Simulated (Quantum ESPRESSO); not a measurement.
# Grüneisen parameters and expansion of ZnSe (F-43m), part 2 of 9

Aim: how the vibrations of ZnSe shift with volume, and the expansion that follows.

Quantum ESPRESSO 7.5; DFT LDA, scalar-relativistic, plane waves, GBRV ultrasoft pseudopotentials.

So far. Step 2 (Probe on a coarse mesh): The start is under -3.3 GPa at this level and looks like an insulator or semiconductor on this mesh.

**3. Finding the static equilibrium**

Phonons are second derivatives about a minimum, so cell and atoms are relaxed first, inside the symmetry of the start.

Contents of relax.in:

```
&CONTROL
  calculation   = 'vc-relax'
  prefix        = 'x'
  outdir        = './tmp'
  pseudo_dir    = './pseudo'
  tprnfor       = .true.
  tstress       = .true.
  forc_conv_thr = 2.0d-05
  etot_conv_thr = 1.0d-07
  nstep         = 40
/
&SYSTEM
  ibrav       = 0
  nat         = 2
  ntyp        = 2
  ecutwfc     = 45.0
  ecutrho     = 270.0
  occupations = 'fixed'
  nbnd        = 15
/
&ELECTRONS
  conv_thr         = 1.0d-11
  mixing_beta      = 0.7
  electron_maxstep = 100
/
&IONS
/
&CELL
  press_conv_thr = 0.1
/
ATOMIC_SPECIES
 Zn     65.3800  Zn.upf
 Se     78.9710  Se.upf
CELL_PARAMETERS angstrom
     0.000000000    2.833800000    2.833800000
     2.833800000    0.000000000    2.833800000
     2.833800000    2.833800000    0.000000000
ATOMIC_POSITIONS crystal
 Zn     0.000000000   0.000000000   0.000000000
 Se     0.250000000   0.250000000   0.250000000
K_POINTS automatic
 8 8 8 0 0 0
```

On the command line:

```console
> OMP_NUM_THREADS=1 mpirun -n 8 pw.x -nk 8 -in relax.in > relax.out
```

Output:

```text
[banner, memory and clock lines left out]
Program PWSCF v.7.5

     Message from routine setup:
     using ibrav=0 with symmetry is DISCOURAGED, use correct ibrav instead

     G-vector sticks info

     bravais-lattice index     =            0
     lattice parameter (alat)  =       7.5733  a.u.
     unit-cell volume          =     307.1384 (a.u.)^3
     number of atoms/cell      =            2
     number of atomic types    =            2
     number of electrons       =        26.00
     number of Kohn-Sham states=           15
     kinetic-energy cutoff     =      45.0000  Ry
     charge density cutoff     =     270.0000  Ry
     scf convergence threshold =      1.0E-11
     mixing beta               =       0.7000
     number of iterations used =            8  plain     mixing
     energy convergence thresh.=      1.0E-07
     force convergence thresh. =      2.0E-05
     press convergence thresh. =      1.0E-01
     Exchange-correlation= SLA  PZ   NOGX NOGC
                           (   1   1   0   0   0   0   0)
     nstep                     =           40

     celldm(1)=   7.573263  celldm(2)=   0.000000  celldm(3)=   0.000000
     celldm(4)=   0.000000  celldm(5)=   0.000000  celldm(6)=   0.000000

     crystal axes: (cart. coord. in units of alat)
               a(1) = (   0.000000   0.707107   0.707107 )
               a(2) = (   0.707107   0.000000   0.707107 )
               a(3) = (   0.707107   0.707107   0.000000 )

     reciprocal axes: (cart. coord. in units 2 pi/alat)
               b(1) = ( -0.707107  0.707107  0.707107 )
               b(2) = (  0.707107 -0.707107  0.707107 )
               b(3) = (  0.707107  0.707107 -0.707107 )

     PseudoPot. # 1 for Zn read from file:
     ./pseudo/Zn.upf
     Pseudo is Ultrasoft, Zval = 20.0
     Using radial grid of  943 points,  6 beta functions with:
                l(1) =   0
                l(2) =   0
                l(3) =   1
                l(4) =   1
                l(5) =   2
                l(6) =   2
     Q(r) pseudized with  8 coefficients,  rinner =    1.100   1.100   1.100
                                                       1.100   1.100

     PseudoPot. # 2 for Se read from file:
     ./pseudo/Se.upf
     Pseudo is Ultrasoft + core correction, Zval =  6.0
     Using radial grid of  877 points,  6 beta functions with:
                l(1) =   0
                l(2) =   0
                l(3) =   1
                l(4) =   1
                l(5) =   2
                l(6) =   2
     Q(r) pseudized with  8 coefficients,  rinner =    1.300   1.300   1.300
                                                       1.300   1.300

     atomic species   valence    mass     pseudopotential
     Zn               20.00    65.38000     Zn( 1.00)
     Se                6.00    78.97100     Se( 1.00)

     24 Sym. Ops. (no inversion) found

   Cartesian axes

     site n.     atom                  positions (alat units)
         1        Zn     tau(   1) = (   0.0000000   0.0000000   0.0000000  )
         2        Se     tau(   2) = (   0.3535534   0.3535534   0.3535534  )

     number of k points=    29
                       cart. coord. in units 2pi/alat
        k(    1) = (   0.0000000   0.0000000   0.0000000), wk =   0.0039062
        k(    2) = (   0.0883883   0.0883883  -0.0883883), wk =   0.0312500
        k(    3) = (   0.1767767   0.1767767  -0.1767767), wk =   0.0312500
        k(    4) = (   0.2651650   0.2651650  -0.2651650), wk =   0.0312500
        k(    5) = (  -0.3535534  -0.3535534   0.3535534), wk =   0.0156250
        k(    6) = (   0.1767767   0.0000000   0.0000000), wk =   0.0234375
        k(    7) = (   0.2651650   0.0883883  -0.0883883), wk =   0.0937500
        k(    8) = (   0.3535534   0.1767767  -0.1767767), wk =   0.0937500
        k(    9) = (  -0.2651650  -0.4419417   0.4419417), wk =   0.0937500
        k(   10) = (  -0.1767767  -0.3535534   0.3535534), wk =   0.0937500
        k(   11) = (  -0.0883883  -0.2651650   0.2651650), wk =   0.0937500
        k(   12) = (   0.0000000  -0.1767767   0.1767767), wk =   0.0468750
        k(   13) = (   0.3535534   0.0000000   0.0000000), wk =   0.0234375
        k(   14) = (   0.4419417   0.0883883  -0.0883883), wk =   0.0937500
        k(   15) = (  -0.1767767  -0.5303301   0.5303301), wk =   0.0937500
        k(   16) = (  -0.0883883  -0.4419417   0.4419417), wk =   0.0937500
[...]
Dense  grid:    23049 G-vectors     FFT dimensions: (  40,  40,  40)

     Smooth grid:    12507 G-vectors     FFT dimensions: (  36,  36,  36)

     Initial potential from superposition of free atoms

     starting charge      25.9998, renormalised to      26.0000
     Starting wfcs are   17 randomized atomic wfcs

     per-process dynamical memory:    31.3 Mb

     Self-consistent Calculation

     iteration #  1     ecut=    45.00 Ry     beta= 0.70
     Davidson diagonalization with overlap
     ethr =  1.00E-02,  avg # of iterations =  2.7

     Threshold (ethr) on eigenvalues was too large:
     Diagonalizing with lowered threshold

     Davidson diagonalization with overlap
     ethr =  2.71E-04,  avg # of iterations =  2.3

     total energy              =    -504.49403055 Ry
     estimated scf accuracy    <       0.07054510 Ry

     iteration #  2     ecut=    45.00 Ry     beta= 0.70
     Davidson diagonalization with overlap
     ethr =  2.71E-04,  avg # of iterations =  2.7

     total energy              =    -504.50911241 Ry
     estimated scf accuracy    <       0.06903537 Ry

     iteration #  3     ecut=    45.00 Ry     beta= 0.70
     Davidson diagonalization with overlap
     ethr =  2.66E-04,  avg # of iterations =  2.0

     total energy              =    -504.52419005 Ry
     estimated scf accuracy    <       0.00144029 Ry

     iteration #  4     ecut=    45.00 Ry     beta= 0.70
     Davidson diagonalization with overlap
     ethr =  5.54E-06,  avg # of iterations =  3.2

     total energy              =    -504.52446126 Ry
     estimated scf accuracy    <       0.00008309 Ry

     iteration #  5     ecut=    45.00 Ry     beta= 0.70
     Davidson diagonalization with overlap
     ethr =  3.20E-07,  avg # of iterations =  3.5

     total energy              =    -504.52447667 Ry
     estimated scf accuracy    <       0.00000107 Ry

     iteration #  6     ecut=    45.00 Ry     beta= 0.70
     Davidson diagonalization with overlap
     ethr =  4.13E-09,  avg # of iterations =  7.0

     total energy              =    -504.52448100 Ry
     estimated scf accuracy    <       0.00000003 Ry

     iteration #  7     ecut=    45.00 Ry     beta= 0.70
[...]
atomic species   valence    mass     pseudopotential
     Zn               20.00    65.38000     Zn( 1.00)
     Se                6.00    78.97100     Se( 1.00)

     24 Sym. Ops. (no inversion) found

   Cartesian axes

     site n.     atom                  positions (alat units)
         1        Zn     tau(   1) = (  -0.0000000  -0.0000000  -0.0000000  )
         2        Se     tau(   2) = (   0.3470386   0.3470386   0.3470386  )

     number of k points=    29
                       cart. coord. in units 2pi/alat
[...]
k(   22) = (   0.3601905   0.1800952  -0.0000000), wk =   0.0937500
        k(   23) = (  -0.2701429  -0.4502381   0.6303334), wk =   0.1875000
        k(   24) = (  -0.1800952  -0.3601905   0.5402857), wk =   0.0937500
        k(   25) = (  -0.1800952  -0.5402857   0.7203810), wk =   0.0937500
        k(   26) = (  -0.0900476  -0.4502381   0.6303334), wk =   0.1875000
        k(   27) = (   0.0000000  -0.3601905   0.5402857), wk =   0.0937500
        k(   28) = (  -0.7203810   0.1800952  -0.0000000), wk =   0.0468750
        k(   29) = (  -0.7203810   0.3601905  -0.0000000), wk =   0.0234375

     Dense  grid:    21883 G-vectors     FFT dimensions: (  40,  40,  40)

     Smooth grid:    11791 G-vectors     FFT dimensions: (  32,  32,  32)

     Initial potential from superposition of free atoms

     starting charge      25.9998, renormalised to      26.0000
     Starting wfcs are   17 randomized atomic wfcs

     per-process dynamical memory:    35.2 Mb

     Self-consistent Calculation

[...]
total energy              =    -504.52620987 Ry
[...]
iteration #  5     ecut=    45.00 Ry     beta= 0.70
     Davidson diagonalization with overlap
     ethr =  3.03E-07,  avg # of iterations =  2.0

     total energy              =    -504.52621827 Ry
     estimated scf accuracy    <       0.00000068 Ry

     iteration #  6     ecut=    45.00 Ry     beta= 0.70
     Davidson diagonalization with overlap
     ethr =  2.60E-09,  avg # of iterations =  4.2

     total energy              =    -504.52621884 Ry
     estimated scf accuracy    <       0.00000007 Ry

     iteration #  7     ecut=    45.00 Ry     beta= 0.70
     Davidson diagonalization with overlap
     ethr =  2.86E-10,  avg # of iterations =  5.0

     total energy              =    -504.52621889 Ry
     estimated scf accuracy    <       0.00000003 Ry

     iteration #  8     ecut=    45.00 Ry     beta= 0.70
     Davidson diagonalization with overlap
     ethr =  1.07E-10,  avg # of iterations =  2.3

     total energy              =    -504.52621890 Ry
     estimated scf accuracy    <          2.1E-10 Ry

     iteration #  9     ecut=    45.00 Ry     beta= 0.70
     Davidson diagonalization with overlap
     ethr =  8.04E-13,  avg # of iterations =  6.7

     total energy              =    -504.52621890 Ry
     estimated scf accuracy    <          1.4E-10 Ry

     iteration # 10     ecut=    45.00 Ry     beta= 0.70
     Davidson diagonalization with overlap
     ethr =  5.56E-13,  avg # of iterations =  2.3

     total energy              =    -504.52621890 Ry
     estimated scf accuracy    <          6.2E-13 Ry

     iteration # 11     ecut=    45.00 Ry     beta= 0.70
     Davidson diagonalization with overlap
     ethr =  1.00E-13,  avg # of iterations =  1.8

     total energy              =    -504.52621890 Ry
     estimated scf accuracy    <          1.0E-13 Ry

     iteration # 12     ecut=    45.00 Ry     beta= 0.70
     Davidson diagonalization with overlap
     ethr =  1.00E-13,  avg # of iterations =  1.0

     End of self-consistent calculation

          k = 0.0000 0.0000 0.0000 (  1459 PWs)   bands (ev):

[...]
k = 0.0900 0.0900-0.0900 (  1456 PWs)   bands (ev):

[...]
k = 0.1801 0.1801-0.1801 (  1468 PWs)   bands (ev):

[...]
k = 0.2701 0.2701-0.2701 (  1471 PWs)   bands (ev):

[...]
k = 0.1801 0.0000 0.0000 (  1459 PWs)   bands (ev):

[...]
k = 0.2701 0.0900-0.0900 (  1471 PWs)   bands (ev):

[...]
k = 0.3602 0.1801-0.1801 (  1476 PWs)   bands (ev):

[...]
k = 0.0000-0.1801 0.1801 (  1464 PWs)   bands (ev):

[...]
k = 0.3602 0.0000 0.0000 (  1475 PWs)   bands (ev):

[...]
k = 0.4502 0.0900-0.0900 (  1481 PWs)   bands (ev):

[...]
k =-0.1801-0.5403 0.5403 (  1478 PWs)   bands (ev):

[...]
k =-0.0900-0.4502 0.4502 (  1490 PWs)   bands (ev):

[...]
k = 0.0000-0.3602 0.3602 (  1478 PWs)   bands (ev):

[...]
k = 0.5403 0.0000-0.0000 (  1479 PWs)   bands (ev):

[...]
k =-0.0900-0.6303 0.6303 (  1483 PWs)   bands (ev):

[...]
k =-0.0000-0.5403 0.5403 (  1480 PWs)   bands (ev):

[...]
k =-0.7204 0.0000 0.0000 (  1476 PWs)   bands (ev):

[...]
k = 0.3602 0.1801-0.0000 (  1476 PWs)   bands (ev):

  -117.8140 -72.4451 -72.4451 -72.4450  -6.2672  -0.0464   0.0355   0.0613
     0.3197   0.3663   3.1856   4.8628   5.7661  11.0112  11.5116

          k =-0.2701-0.4502 0.6303 (  1483 PWs)   bands (ev):

  -117.8140 -72.4452 -72.4451 -72.4450  -5.9875   0.0224   0.0617   0.1941
     0.3504   0.4047   2.1392   4.2825   5.3669  11.0722  12.2177

          k =-0.1801-0.3602 0.5403 (  1494 PWs)   bands (ev):

  -117.8140 -72.4453 -72.4452 -72.4451  -5.8620   0.0333   0.0790   0.2953
     0.3449   0.5739   1.5088   4.1434   5.1673  11.0363  12.1554

          k =-0.1801-0.5403 0.7204 (  1485 PWs)   bands (ev):

  -117.8140 -72.4452 -72.4451 -72.4451  -5.8781  -0.0221   0.1192   0.1844
     0.3718   0.4342   2.2129   4.1829   4.6736  10.7347  11.1976

          k =-0.0900-0.4502 0.6303 (  1487 PWs)   bands (ev):

  -117.8140 -72.4452 -72.4452 -72.4451  -5.7506   0.0258   0.1353   0.2581
     0.3472   0.6146   1.7723   3.6120   4.5068  11.0372  12.4116

          k = 0.0000-0.3602 0.5403 (  1482 PWs)   bands (ev):

  -117.8140 -72.4452 -72.4451 -72.4451  -5.7992   0.0412   0.1054   0.2858
     0.3311   0.5583   1.8649   3.4908   4.8437  11.3988  12.7809

          k =-0.7204 0.1801-0.0000 (  1490 PWs)   bands (ev):

  -117.8140 -72.4453 -72.4451 -72.4451  -5.7035  -0.0170   0.1776   0.2257
     0.3716   0.6114   1.7347   4.0549   4.0828  10.4363  11.0140

          k =-0.7204 0.3602-0.0000 (  1480 PWs)   bands (ev):

  -117.8140 -72.4452 -72.4452 -72.4451  -5.7005   0.0425   0.1547   0.2943
     0.3030   0.6843   1.7595   3.7557   3.8194  12.1434  12.4944

     highest occupied, lowest unoccupied level (ev):     6.7970    8.0479

!    total energy              =    -504.52621890 Ry
     estimated scf accuracy    <          2.0E-14 Ry

     The total energy is the sum of the following terms:
     one-electron contribution =    -463.36254468 Ry
     hartree contribution      =     238.19490889 Ry
     xc contribution           =     -70.90296052 Ry
     ewald contribution        =    -208.45562259 Ry

     convergence has been achieved in  12 iterations

     Forces acting on atoms (cartesian axes, Ry/au):

     atom    1 type  1   force =     0.00000000    0.00000000    0.00000000
     atom    2 type  2   force =     0.00000000   -0.00000000    0.00000000

     Total force =     0.000000     Total SCF correction =     0.000000

     Computing stress (Cartesian axis) and pressure

          total   stress  (Ry/bohr**3)                   (kbar)     P=        0.51
   0.00000346  -0.00000000   0.00000000            0.51       -0.00        0.00
  -0.00000000   0.00000346   0.00000000           -0.00        0.51        0.00
  -0.00000000   0.00000000   0.00000346           -0.00        0.00        0.51

     XML data file, charge density, pseudopotentials, collected wavefunctions
```

It took 17 s on 8 MPI ranks of Arm Neoverse V1, shared host.

The steps of the relaxation:

```
step  energy less that of the first step (eV)  largest force (eV/Å)  volume (Å³)
   1                                   0.0000                0.0000        45.51
   2                                  -0.0153                0.0000        44.70
   3                                  -0.0275                0.0000        43.49
   4                                  -0.0285                0.0000        43.01
   5                                  -0.0285                0.0000        43.04
   6                                  -0.0285                0.0000        43.04
   7                                  -0.0236                0.0000        43.04
```

```
conventional cell, symmetrised  before  after  change
                         a (Å)   5.668  5.563  -1.8 %
                         b (Å)   5.668  5.563  -1.8 %
                         c (Å)   5.668  5.563  -1.8 %
              volume (Å³/atom)   22.76  21.52  -5.4 %
```

Final coordinates:

```
CELL_PARAMETERS angstrom
0.00000 2.78158 2.78158
2.78158 0.00000 2.78158
2.78158 2.78158 0.00000
ATOMIC_POSITIONS crystal
Zn 0.00000 0.00000 0.00000
Se 0.25000 0.25000 0.25000
```

This step gave:

```yaml
volume_per_atom: 21.52 Å³
pressure: 0.05100 GPa
gap_on_the_k_mesh: 1.251 eV
```

After the last step pw.x solved the final cell once more on a basis chosen for it, which moves the energy without moving the atoms.

[end of part 2 of 9]

[Logs are printed without paths, hosts, clocks, repeated set-up lines and the standing remarks that a program may print on its own settings, such as how far it seeks lower states.]

[Hosts, paths, dates, database ids (printed as entryN), source tags and the programs' standing remarks are cut or masked in the printed files.]

[A step with changed settings may run another functional than the one named; its input shows which.]

[Of the runs on displaced cells, only some may be shown.]
